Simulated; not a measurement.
# SiO2: the cell at several levels of theory

Aim: relax SiO2 in the quartz host structure with PBE, r2SCAN and PBEsol and see how far the functionals disagree on the cell. This is a trial cell built on a prototype, not taken from a measured structure, and it needn't be the compound's ground state.

The runs shown are made with an electronic-structure code. PAW datasets, plane waves, zero pressure. All values are calculated for a non-magnetic cell, which may be hypothetical.

**1. Starting point**

It is trigonal, P3_121 (No. 152); a = 4.915 Å, c = 5.431 Å in the conventional setting, 12.63 Å³ an atom. Near Si stand 4 O at 1.61–1.62 Å; near O stand 2 Si at 1.61–1.62 Å.

As a file:

```
Si O
1.0
     4.91497    0.00000    0.00000
    -2.45748    4.25649    0.00000
     0.00000    0.00000    5.43130
Si O
3 6
Direct
  0.53109 0.53109 0.00000
  0.00000 0.46891 0.66667
  0.46891 0.00000 0.33333
  0.26922 0.41339 0.78489
  0.58661 0.85583 0.11822
  0.14417 0.73078 0.45156
  0.41339 0.26922 0.21511
  0.73078 0.14417 0.54844
  0.85583 0.58661 0.88178
```

**2. PBE: cell and atoms**

File input.yaml:

```yaml
crystal:
  lattice:
    - [4.91496618, 0.0, 0.0]
    - [-2.45748309, 4.25648557, 0.0]
    - [0.0, 0.0, 5.43130114]
  atoms:
    - { symbol: Si, position: [0.53108859, 0.53108859, 0.0] }
    - { symbol: Si, position: [0.0, 0.46891141, 0.66666667] }
    - { symbol: Si, position: [0.46891141, 0.0, 0.33333333] }
    - { symbol: O, position: [0.26922311, 0.41339429, 0.78489098] }
    - { symbol: O, position: [0.58660571, 0.85582882, 0.11822431] }
    - { symbol: O, position: [0.14417118, 0.73077689, 0.45155765] }
    - { symbol: O, position: [0.41339429, 0.26922311, 0.21510902] }
    - { symbol: O, position: [0.73077689, 0.14417118, 0.54844235] }
    - { symbol: O, position: [0.85582882, 0.58660571, 0.88177569] }
kpoints:
  mp_grid: { grid: [6, 6, 4] }
hamiltonian:
  xc: pbe
scf:
  occupations: { method: fermi_dirac, width: 0.02 }
relax:
  f_tol: 0.005
  cell: {}
```

Started as:

```sh
dft run input.yaml --threads 2 --pin off --max-ram 20275MiB --backend cpu --events-out ev --progress --plain --runs-dir out
```

Output:

```text
Engine: dft, x86_64-unknown-linux-gnu
Pseudopotentials: kind: paw
Pseudopotential: Si, paw, valence charge 4, recommended cutoff 420 eV (normal), Si.paw
Pseudopotential: O, paw, valence charge 6, recommended cutoff 420 eV (normal), O.paw
Functional definition: PBE
  parameter kappa = 0.804
  parameter beta = 0.06672455060314922
  exchange = pbe_x(kappa = kappa, mu = beta*pi^2/3)
  correlation = pbe_c(beta = beta)
Crystal: 9 atoms, lattice volume = 113.625 Å³
Basis set: ecut = 420 eV, 2209 PW (Γ), exchange–correlation on 72×72×80 points (8 copies of the dense FFT grid, shifted against one another)
Bands: 33, of which v1, the nominal top of the filled ones, is band 24 counted from 1 (23 counted from 0)
Symmetry: 6 space group operations
Space group: P3121 (ITA 152), of the structure as read, at distance tolerance 4.8e-5 Å
k-points: 24 of 144 (time reversal used)
Non-local potential: Si, projectors of the file, l = 0: 2, l = 1: 2, l = 2: 2
Non-local potential: O, projectors of the file, l = 0: 2, l = 1: 2, l = 2: 1
PAW form: soft (Blöchl's): semilocal exchange-correlation on the pseudo side does not see the compensation charge
PAW one-centre angular grid: Si, 110 points (default); XC on 64 Gauss nodes
PAW one-centre angular grid: O, 110 points (default); XC on 64 Gauss nodes
Initial density: superposition of atomic densities (neutral atoms: chi_scale 0, normalization atom), corrected by the library's trained network
Initial wavefunctions: pseudopotential atomic-orbital guess
Functional: x = pbe(κ = 0.804, μ = 0.2195149727645171), c = pbe(β = 0.06672455060314922)
SCF iter   1: F=—  HF=-5322.148386 eV  |F-HF|=—  |Δ(HF+E_count)|=         —  Δρ=1.27e-3  dr2=9.04e-4  ethr=1.77e-3  ⟨swp⟩=7.1  Hψ=4183  notcnv=0  defer=4
preconditioner: auto → Resta (q_TF=auto, 2.363 Å⁻¹)  ε∞=3.0  [insulator: Δε(μ)=5.943 eV  Ē_g=16.961 eV  σ=0.020 eV  W_gap=1.00  n_scr=22 (ndim 8)  ℏωp=24.1 eV  f_vac=0.113  D(μ)=0.00/eV (n_scr^D=0)  ε∞_Penn≈3.0]
SCF iter   2: F=—  HF=-5322.151590 eV  |F-HF|=—  |Δ(HF+E_count)|=   3.20e-3  Δρ=5.72e-4  dr2=1.32e-4  ethr=1.88e-6  ⟨swp⟩=3.3  Hψ=2040  notcnv=0  defer=61
SCF iter   3: F=—  HF=-5322.152105 eV  |F-HF|=—  |Δ(HF+E_count)|=   5.15e-4  Δρ=1.68e-4  dr2=1.50e-5  ethr=2.75e-7  ⟨swp⟩=2.0  Hψ=1141  notcnv=0  defer=61
SCF iter   4: F=—  HF=-5322.152139 eV  |F-HF|=—  |Δ(HF+E_count)|=   3.48e-5  Δρ=3.46e-5  dr2=1.34e-6  ethr=3.12e-8  ⟨swp⟩=2.0  Hψ=1233  notcnv=0  defer=61
SCF iter   5: F=—  HF=-5322.152141 eV  |F-HF|=—  |Δ(HF+E_count)|=   1.95e-6  Δρ=1.98e-5  dr2=3.05e-7  ethr=2.80e-9  ⟨swp⟩=2.0  Hψ=1184  notcnv=0  defer=61
SCF iter   6: F=-5322.152142 eV  HF=-5322.152142 eV  |F-HF|=1.74e-8  |Δ(HF+E_count)|=   2.02e-7  Δρ=2.82e-6  dr2=8.83e-9  ethr=2.08e-10  ⟨swp⟩=4.7  Hψ=2669  notcnv=0
SCF 1 converged in 6 iterations: F = -5322.152142 eV  dr2 = 8.83e-9
relax step   1: F+E_penalty+E_count = -5322.15214159 eV  Δ(F+E_penalty+E_count) = +0.000e0 eV  max|allowed force component| = 2.474e-1 eV/Å  Δτ_max = 0.0000 Å  P = +5.510 GPa  Ω = 113.625 Å³  (6 SCF iters, dr2 threshold 1.00e-7 eV, accepted)
Crystal: 9 atoms, lattice volume = 115.405 Å³
Basis set: ecut = 420 eV, 2221 PW (Γ), exchange–correlation on 72×72×80 points (8 copies of the dense FFT grid, shifted against one another)
Initial density: handed on by an earlier stage of this run
Initial wavefunctions: those handed on with the density
iter 1 solved again at ethr=2.37e-5 eV; its pass at ethr=3.10e-3 eV (dr2=1.14e-2 eV) is discarded
SCF iter   1: F=—  HF=-5322.190052 eV  |F-HF|=—  |Δ(HF+E_count)|=         —  Δρ=3.34e-3  dr2=1.13e-2  ethr=2.37e-5  ⟨swp⟩=3.2  Hψ=3774  notcnv=0
preconditioner: auto → Resta (q_TF=auto, 2.357 Å⁻¹)  ε∞=3.0  [insulator: Δε(μ)=5.816 eV  Ē_g=16.809 eV  σ=0.020 eV  W_gap=1.00  n_scr=22 (ndim 8)  ℏωp=23.9 eV  f_vac=0.122  D(μ)=0.00/eV (n_scr^D=0)  ε∞_Penn≈3.0]
SCF iter   2: F=—  HF=-5322.186756 eV  |F-HF|=—  |Δ(HF+E_count)|=   3.30e-3  Δρ=1.15e-3  dr2=1.06e-3  ethr=2.35e-5  ⟨swp⟩=2.2  Hψ=1444  notcnv=0
SCF iter   3: F=—  HF=-5322.186553 eV  |F-HF|=—  |Δ(HF+E_count)|=   2.03e-4  Δρ=5.28e-4  dr2=3.06e-4  ethr=2.20e-6  ⟨swp⟩=1.0  Hψ=792  notcnv=0
SCF iter   4: F=—  HF=-5322.186508 eV  |F-HF|=—  |Δ(HF+E_count)|=   4.53e-5  Δρ=8.07e-5  dr2=5.36e-6  ethr=6.38e-7  ⟨swp⟩=2.5  Hψ=1385  notcnv=0
SCF iter   5: F=-5322.186515 eV  HF=-5322.186515 eV  |F-HF|=1.83e-7  |Δ(HF+E_count)|=   7.23e-6  Δρ=1.26e-5  dr2=1.22e-7  ethr=1.87e-9  ⟨swp⟩=4.2  Hψ=2621  notcnv=0
SCF 2 converged in 5 iterations: F = -5322.186515 eV  dr2 = 1.22e-7
relax step   2: F+E_penalty+E_count = -5322.18651546 eV  Δ(F+E_penalty+E_count) = -3.437e-2 eV  max|allowed force component| = 1.324e-1 eV/Å  Δτ_max = 0.0058 Å  P = +2.757 GPa  Ω = 115.405 Å³  energy of the carried Pulay correction = -6.704e-3 eV  (5 SCF iters, dr2 threshold 9.00e-7 eV, accepted)
Crystal: 9 atoms, lattice volume = 117.401 Å³
Basis set: ecut = 420 eV, 2305 PW (Γ), exchange–correlation on 72×72×80 points (8 copies of the dense FFT grid, shifted against one another)
iter 1 solved again at ethr=2.79e-5 eV; its pass at ethr=3.10e-3 eV (dr2=1.34e-2 eV) is discarded
SCF iter   1: F=—  HF=-5322.199092 eV  |F-HF|=—  |Δ(HF+E_count)|=         —  Δρ=3.64e-3  dr2=1.33e-2  ethr=2.79e-5  ⟨swp⟩=3.5  Hψ=3799  notcnv=0
preconditioner: auto → Resta (q_TF=auto, 2.350 Å⁻¹)  ε∞=3.0  [insulator: Δε(μ)=5.700 eV  Ē_g=16.666 eV  σ=0.020 eV  W_gap=1.00  n_scr=22 (ndim 8)  ℏωp=23.7 eV  f_vac=0.129  D(μ)=0.00/eV (n_scr^D=0)  ε∞_Penn≈3.0]
SCF iter   2: F=—  HF=-5322.195362 eV  |F-HF|=—  |Δ(HF+E_count)|=   3.73e-3  Δρ=1.34e-3  dr2=1.36e-3  ethr=2.76e-5  ⟨swp⟩=2.1  Hψ=1443  notcnv=0
SCF iter   3: F=—  HF=-5322.195138 eV  |F-HF|=—  |Δ(HF+E_count)|=   2.24e-4  Δρ=6.09e-4  dr2=3.79e-4  ethr=2.82e-6  ⟨swp⟩=1.0  Hψ=792  notcnv=0
SCF iter   4: F=—  HF=-5322.195093 eV  |F-HF|=—  |Δ(HF+E_count)|=   4.44e-5  Δρ=9.02e-5  dr2=6.63e-6  ethr=7.90e-7  ⟨swp⟩=2.2  Hψ=1374  notcnv=0
SCF iter   5: F=-5322.195102 eV  HF=-5322.195102 eV  |F-HF|=2.18e-7  |Δ(HF+E_count)|=   8.73e-6  Δρ=1.37e-5  dr2=1.63e-7  ethr=1.87e-9  ⟨swp⟩=4.5  Hψ=2628  notcnv=0
SCF 3 converged in 5 iterations: F = -5322.195102 eV  dr2 = 1.63e-7
relax step   3: F+E_penalty+E_count = -5322.19510220 eV  Δ(F+E_penalty+E_count) = -8.587e-3 eV  max|allowed force component| = 3.629e-2 eV/Å  Δτ_max = 0.0086 Å  P = -0.013 GPa  Ω = 117.401 Å³  energy of the carried Pulay correction = -1.410e-2 eV  (5 SCF iters, dr2 threshold 9.00e-7 eV, accepted)
[... from here on, the SCF cycles and remarks between the steps are left out ...]
relax step   4: F+E_penalty+E_count = -5322.19515138 eV  Δ(F+E_penalty+E_count) = -4.919e-5 eV  max|allowed force component| = 4.758e-2 eV/Å  Δτ_max = 0.0357 Å  P = +0.455 GPa  Ω = 118.414 Å³  energy of the carried Pulay correction = -1.780e-2 eV  (6 SCF iters, dr2 threshold 8.23e-8 eV, accepted)
relax step   5: F+E_penalty+E_count = -5322.19431435 eV  Δ(F+E_penalty+E_count) = +8.370e-4 eV  max|allowed force component| = 2.030e-2 eV/Å  Δτ_max = 0.0083 Å  P = +0.021 GPa  Ω = 118.945 Å³  energy of the carried Pulay correction = -1.973e-2 eV  (5 SCF iters, dr2 threshold 9.00e-7 eV, accepted)
relax step   6: F+E_penalty+E_count = -5322.19450391 eV  Δ(F+E_penalty+E_count) = -1.896e-4 eV  max|allowed force component| = 1.304e-3 eV/Å  Δτ_max = 0.0025 Å  P = +0.002 GPa  Ω = 118.935 Å³  energy of the carried Pulay correction = -1.970e-2 eV  (5 SCF iters, dr2 threshold 2.58e-8 eV, accepted)
relax step   7: F+E_penalty+E_count = -5322.22051880 eV  Δ(F+E_penalty+E_count) = -2.601e-2 eV  max|allowed force component| = 1.122e-3 eV/Å  Δτ_max = 0.0000 Å  P = +0.389 GPa  Ω = 118.935 Å³  stress off target by 4.11e-1 GPa  SCF on the basis re-selected at this cell (its energy is not comparable with the rows above)  (6 SCF iters)
relax step   8: F+E_penalty+E_count = -5322.21843003 eV  Δ(F+E_penalty+E_count) = +2.089e-3 eV  max|allowed force component| = 3.802e-3 eV/Å  Δτ_max = 0.0191 Å  P = +0.058 GPa  Ω = 119.892 Å³  energy of the carried Pulay correction = -3.583e-3 eV  (5 SCF iters, dr2 threshold 4.23e-7 eV, accepted)
relax step   9: F+E_penalty+E_count = -5322.21750502 eV  Δ(F+E_penalty+E_count) = +9.250e-4 eV  max|allowed force component| = 6.339e-3 eV/Å  Δτ_max = 0.0067 Å  P = +0.004 GPa  Ω = 120.161 Å³  energy of the carried Pulay correction = -4.623e-3 eV  (6 SCF iters, dr2 threshold 9.98e-9 eV, accepted)
relax step  10: F+E_penalty+E_count = -5322.21720623 eV  Δ(F+E_penalty+E_count) = +2.988e-4 eV  max|allowed force component| = 4.643e-4 eV/Å  Δτ_max = 0.0019 Å  P = -0.007 GPa  Ω = 120.242 Å³  energy of the carried Pulay correction = -4.936e-3 eV  (6 SCF iters, dr2 threshold 2.51e-9 eV, accepted)
iter 1 solved again at ethr=2.20e-7 eV; its pass at ethr=3.10e-3 eV (dr2=1.06e-4 eV) is discarded
SCF iter   1: F=—  HF=-5322.222245 eV  |F-HF|=—  |Δ(HF+E_count)|=         —  Δρ=1.29e-4  dr2=1.87e-6  ethr=2.20e-7  ⟨swp⟩=3.8  Hψ=6570  notcnv=0
SCF iter   2: F=—  HF=-5322.222472 eV  |F-HF|=—  |Δ(HF+E_count)|=   2.27e-4  Δρ=6.26e-5  dr2=4.45e-7  ethr=3.89e-9  ⟨swp⟩=2.0  Hψ=1224  notcnv=0
SCF iter   3: F=—  HF=-5322.222546 eV  |F-HF|=—  |Δ(HF+E_count)|=   7.38e-5  Δρ=1.68e-5  dr2=3.29e-8  ethr=9.27e-10  ⟨swp⟩=2.9  Hψ=1528  notcnv=0
SCF iter   4: F=—  HF=-5322.222551 eV  |F-HF|=—  |Δ(HF+E_count)|=   4.56e-6  Δρ=7.81e-7  dr2=2.09e-10  ethr=6.85e-11  ⟨swp⟩=2.0  Hψ=1368  notcnv=0
SCF iter   5: F=-5322.222551 eV  HF=-5322.222551 eV  |F-HF|=8.19e-12  |Δ(HF+E_count)|=   3.10e-9  Δρ=8.29e-8  dr2=4.74e-12  ethr=1.00e-12  ⟨swp⟩=4.7  Hψ=2669  notcnv=0
SCF 11 converged in 5 iterations: F = -5322.222551 eV  dr2 = 4.74e-12
relax step  11: F+E_penalty+E_count = -5322.22255066 eV  Δ(F+E_penalty+E_count) = -5.344e-3 eV  max|allowed force component| = 5.074e-4 eV/Å  Δτ_max = 0.0000 Å  P = +0.027 GPa  Ω = 120.242 Å³  stress off target by 3.25e-2 GPa  SCF on the basis re-selected at this cell (its energy is not comparable with the rows above)  (5 SCF iters)
basis re-selected at this cell: Δ(F+E_penalty+E_count) = -5.344e-3 eV, ΔP = +0.034 GPa vs the last step (what re-selecting the basis moved, of the pressure what is left beyond the Pulay correction that the steps carried, after the strain that the cell walked since its last selection, with what the two solves' SCF thresholds leave and, on support functions, any second-order correction that the steps lacked; it is no measure of the basis error at this ecutwfc). This SCF's stress stands 3.25e-2 GPa from its target on what of the cell is left free (relax.cell.stress_tol is 5.00e-2 GPa) and its largest allowed force component is 5.07e-4 eV/Å (relax.f_tol is 5.00e-3 eV/Å): within both
SCF converged after 5 iterations
Free energy (F): -5322.222551 eV
Harris-Foulkes:  -5322.222551 eV  (|F-HF|=8.19e-12)
Internal energy: -5322.222551 eV  (E = F + TS)
E sigma→0 (E₀):  -5322.222551 eV
Fermi energy:    4.859856 eV
--- Per-component energies (eV) ---
  E_band       = -228.767230
  E_kinetic    = 1204.115903
  E_local      = -3055.138764  (includes V_loc(G=0)·N_el)
  E_nonlocal   = 359.403327
  E_hartree    = 1101.014787
  E_xc         = -611.712125
  E_vxc        = -709.893209  (∫ρ·V_xc dr)
  E_paw        = -2493.285196  (= ΣΔE_a)
  E_vpaw       = -229.299606  (= ΣTr[D̂ρ^β])
  E_aug_tail   = 0.015603  (compensation charges beyond the density's cutoff)
  E_ewald      = -1826.636087
  E_smearing   = -0.000000  (= −TS)
  E_closure    = -0.000000  (closes the sum)
  Σ components = -5322.222551   (vs F -5322.222551, Δ=0.00e0)
--- Forces (eV/Å), atoms counted from 1 ---
  atom   1  Si     0.00007221     0.00012507     0.00000000
  atom   2  Si     0.00007221    -0.00012507    -0.00000000
  atom   3  Si    -0.00014442     0.00000000     0.00000000
  atom   4  O     -0.00030309     0.00041092     0.00045784
  atom   5  O     -0.00020432    -0.00046795     0.00045784
  atom   6  O      0.00050742     0.00005702     0.00045784
  atom   7  O      0.00050742    -0.00005702    -0.00045784
  atom   8  O     -0.00020432     0.00046795    -0.00045784
  atom   9  O     -0.00030309    -0.00041092    -0.00045784
  max |Σ_I F_I| component: 9.14e-17 eV/Å
--- Stress (GPa, compression-positive) ---
        0.032539       0.000000       0.000000
        0.000000       0.032539       0.000000
        0.000000       0.000000       0.016976
  P = ⅓ Tr σ = 0.0274 GPa (0.274 kbar)
--- Relaxed structure (9 steps of the walk, 9 accepted, 2 SCFs on fresh bases) ---
  F+E_penalty+E_count = -5322.22255066 eV   max|allowed force component| = 5.074e-4 eV/Å   (the final SCF, on the basis selected at the relaxed cell)
  cell:  # Å, volume = 120.2419 Å³
    - [5.020042288447654, 0.0, 0.0]
    - [-2.510021144223827, 4.347484149867837, -2.2566897705718793e-34]
    - [0.0, -2.8795496944768846e-34, 5.509476699595035]
  atoms:
    - { symbol: Si, position: [0.5234748897314201, 0.5234748897314202, -1.996210750497079e-19] }
    - { symbol: Si, position: [-1.1102230246251565e-16, 0.4765251102685798, 0.6666666666666666] }
    - { symbol: Si, position: [0.47652511026858, 1.202833536663197e-19, 0.3333333333333333] }
    - { symbol: O, position: [0.2557642456904826, 0.4144596025665843, 0.7945742615165236] }
    - { symbol: O, position: [0.5855403974334155, 0.8413046431238983, 0.12790759484985706] }
    - { symbol: O, position: [0.15869535687610167, 0.7442357543095174, 0.46124092818319024] }
    - { symbol: O, position: [0.4144596025665843, 0.2557642456904826, 0.2054257384834762] }
    - { symbol: O, position: [0.7442357543095175, 0.1586953568761017, 0.5387590718168097] }
    - { symbol: O, position: [0.8413046431238984, 0.5855403974334155, 0.8720924051501429] }
```

Run time: 27 s. Hardware: 2 threads of AMD EPYC 7R13 (Zen 3), shared host; peak memory 0.41 GiB.

The path of the relaxation:

```
step  energy change (meV/atom)  largest force (eV/Å)  pressure (GPa)  volume (Å³/atom)
   1                       0.0                0.2474            5.51            12.625
   2                      -3.8                0.1324            2.76            12.823
   3                      -4.8                0.0363           -0.01            13.045
   4                      -4.8                0.0476            0.46            13.157
   5                      -4.7                0.0203            0.02            13.216
   6                      -4.7                0.0013            0.00            13.215
   7                      -7.6                0.0011            0.39            13.215
   8                      -7.4                0.0038            0.06            13.321
   9                      -7.3                0.0063            0.00            13.351
  10                      -7.2                0.0005           -0.01            13.360
  11                      -7.8                0.0005            0.03            13.360
```

Steps 7, 11 solve the same cell on a plane-wave basis chosen anew, so the energy can jump there without a move.

The table lists every geometry solved, with passes on a fresh basis, whose energies don't compare exactly with the rows above.

|  | before | after | change |
| --- | --- | --- | --- |
| a (Å) | 4.915 | 5.020 | +2.14 % |
| c (Å) | 5.431 | 5.509 | +1.44 % |
| volume (Å³/atom) | 12.625 | 13.360 | +5.82 % |
| shortest distance (Å) | 1.612 | 1.625 | +0.83 % |
| space group | P3_121 | P3_121 | same |

(Continued in part 2 of 3.)
